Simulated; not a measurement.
# Ta started on a Si site next to a Si vacancy in β-Si3N4, 41 atoms, charge −2

Computed with DFT, PBEsol, PAW, plane waves.

Command:

```sh
dft run in.yaml --threads 7 --pin off --max-ram 26600MiB --runs-dir r --events-out ev --progress --plain
```

The input less its lattice and atoms (starting moments on atoms near the defect: 1 μB in all):

```yaml
crystal:
  symmetry: { detect: false }
kpoints:
  mp_grid: { grid: [1, 1, 1], shift: [0.25, 0.25, 0.25] }
hamiltonian:
  xc: pbesol
total_charge: -2
magnetization:
  spin_polarized: true
scf:
  occupations: { method: fermi_dirac, width: 0.01 }
relax:
  f_tol: 0.03
  max_steps: 80
  escape_saddle: false
  adjacent_minimum: "off"
output:
  forces: true
  eigenvalues: true
  populations: true
  charged_corrections: { epsilon: 8 }
```

Start:

```
Si Ta N
1.0
     7.62472    0.00000    0.00000
    -3.81236    6.60320    0.00000
     0.00000    0.00000    8.73130
Si Ta N
16 1 24
Direct
  0.17340 0.76819 0.08252
  0.17645 0.76890 0.41620
  0.17719 0.76822 0.74986
  0.23494 0.40755 0.74553
  0.58969 0.82628 0.08102
  0.58586 0.82181 0.41604
  0.59295 0.82490 0.75156
  0.82970 0.23388 0.25049
  0.82519 0.23082 0.58676
  0.82759 0.23427 0.91757
  0.76771 0.59108 0.24961
  0.77135 0.59417 0.58250
  0.77044 0.59232 0.92012
  0.40937 0.17525 0.24603
  0.40906 0.17659 0.58686
  0.41239 0.17482 0.92025
  0.23003 0.41503 0.41753
  0.33468 0.67094 0.08255
  0.33656 0.66833 0.41772
  0.33329 0.66877 0.74989
  0.66824 0.33438 0.24808
  0.66299 0.33268 0.58292
  0.66977 0.33280 0.91754
  0.33459 0.03562 0.08263
  0.32808 0.02566 0.41985
  0.33584 0.03017 0.74985
  0.97202 0.30113 0.08513
  0.96726 0.29870 0.41740
  0.96726 0.29766 0.75348
  0.70297 0.67002 0.08045
  0.69413 0.67067 0.41628
  0.70402 0.66782 0.75105
  0.66954 0.97437 0.25160
  0.66898 0.97175 0.58163
  0.67470 0.97100 0.91919
  0.02770 0.69905 0.25106
  0.03329 0.70091 0.58420
  0.03400 0.70450 0.91318
  0.29543 0.32670 0.25117
  0.30246 0.33098 0.58438
  0.29743 0.33118 0.91723
```

Steps:

```json
{"step": "start", "energy less the first (eV)": "0.000", "largest force component (eV/Å)": "12.820"}
{"step": "1", "energy less the first (eV)": "-4.063", "largest force component (eV/Å)": "2.874"}
{"step": "2", "energy less the first (eV)": "-4.672", "largest force component (eV/Å)": "0.890"}
{"step": "3", "energy less the first (eV)": "-4.873", "largest force component (eV/Å)": "0.358"}
{"step": "4", "energy less the first (eV)": "-4.891", "largest force component (eV/Å)": "0.359"}
{"step": "5", "energy less the first (eV)": "-4.911", "largest force component (eV/Å)": "0.084"}
{"step": "6", "energy less the first (eV)": "-4.913", "largest force component (eV/Å)": "0.105"}
{"step": "7", "energy less the first (eV)": "-4.914", "largest force component (eV/Å)": "0.044"}
{"step": "8", "energy less the first (eV)": "-4.914", "largest force component (eV/Å)": "0.027"}
```

A structure on the way, about -4.67 eV from the start:

```
Si Ta N
1.0
     7.62472    0.00000    0.00000
    -3.81236    6.60320    0.00000
     0.00000    0.00000    8.73130
Si Ta N
16 1 24
Direct
  0.17374 0.75809 0.08303
  0.17014 0.77724 0.41623
  0.17178 0.76024 0.75322
  0.22588 0.39652 0.76357
  0.59392 0.82342 0.07914
  0.60410 0.83938 0.41436
  0.58816 0.82310 0.75201
  0.82981 0.23240 0.23380
  0.82163 0.23272 0.58375
  0.83295 0.23573 0.92499
  0.76072 0.58800 0.24783
  0.76418 0.59249 0.58539
  0.76023 0.58508 0.91581
  0.41118 0.17460 0.24693
  0.40634 0.16790 0.58895
  0.39984 0.17487 0.91902
  0.24015 0.41462 0.41066
  0.34325 0.68181 0.08952
  0.34822 0.70428 0.41910
  0.32891 0.65906 0.74653
  0.66957 0.33138 0.25142
  0.66284 0.33341 0.58407
  0.66295 0.32674 0.91352
  0.32495 0.02590 0.08421
  0.33437 0.03241 0.41862
  0.33817 0.01963 0.75173
  0.97679 0.31350 0.08071
  0.94839 0.29848 0.41195
  0.96543 0.30370 0.74858
  0.70844 0.67413 0.08097
  0.68777 0.66248 0.41841
  0.69829 0.67013 0.74951
  0.68589 0.97126 0.24631
  0.67358 0.97115 0.58604
  0.67941 0.97029 0.91320
  0.02403 0.70554 0.25192
  0.02632 0.70102 0.58416
  0.02379 0.69833 0.91576
  0.33644 0.34633 0.24638
  0.29692 0.31736 0.59877
  0.29909 0.32518 0.91878
```

End:

```xyz
41
Lattice="7.6247 0.0000 0.0000 -3.8124 6.6032 0.0000 0.0000 0.0000 8.7313" Properties=species:S:1:pos:R:3 pbc="T T T"
Si   -1.6288    4.9960    0.7249
Si   -1.6736    5.1427    3.6312
Si   -1.5922    5.0208    6.5617
Si    0.2481    2.6471    6.6841
Si    1.3887    5.4444    0.7108
Si    1.3918    5.5406    3.6312
Si    1.3625    5.4443    6.5680
Si    5.4345    1.5433    2.0910
Si    5.4004    1.5461    5.1346
Si    5.4662    1.5563    8.0633
Si    3.5411    3.8764    2.1742
Si    3.5646    3.9091    5.1033
Si    3.5530    3.8563    8.0003
Si    2.4632    1.1515    2.1504
Si    2.4588    1.1216    5.1433
Si    2.4215    1.1487    8.0034
Ta    0.2855    2.7197    3.5536
N    -0.0312    4.5663    0.7510
N    -0.0502    4.6279    3.6408
N     0.0050    4.3678    6.5324
N     3.8319    2.1891    2.2063
N     3.8066    2.2034    5.1151
N     3.8314    2.1648    7.9789
N     2.4083    0.1502    0.7254
N     2.3611    0.2436    3.6500
N     2.4977    0.1272    6.5535
N     6.2156    2.0396    0.7271
N     6.1443    1.9343    3.6348
N     6.2512    2.0125    6.5554
N     2.7931    4.4245    0.7186
N     2.7057    4.3774    3.6524
N     2.7679    4.4187    6.5421
N     1.5044    6.4153    2.1699
N     1.4435    6.4188    5.1225
N     1.4741    6.4064    7.9845
N    -2.5183    4.6460    2.2056
N    -2.4787    4.6329    5.0891
N    -2.4894    4.6053    7.9860
N     1.2044    2.2269    2.0890
N     1.0720    2.1234    5.2134
N     1.1372    2.1698    7.9633
```

The calculation finished and met its thresholds.

Time: 47 s of wall time on 7 threads of a Neoverse-V2 processor, on a host shared with other runs; peak host memory 1.2 GiB.

(1) How much energy did the relaxation gain, and which atom moved most?

The moment started at 1 μB and ended at 1.0 μB; no other spin state is shown. The one k point has no symmetry partners, which can distort the end along one axis.

Answers

(1) 4.91 eV in 8 steps, from a start with small random displacements; atom 39 (N) moved 0.23 Å, the median atom 0.07 Å (drift of the whole cell removed).
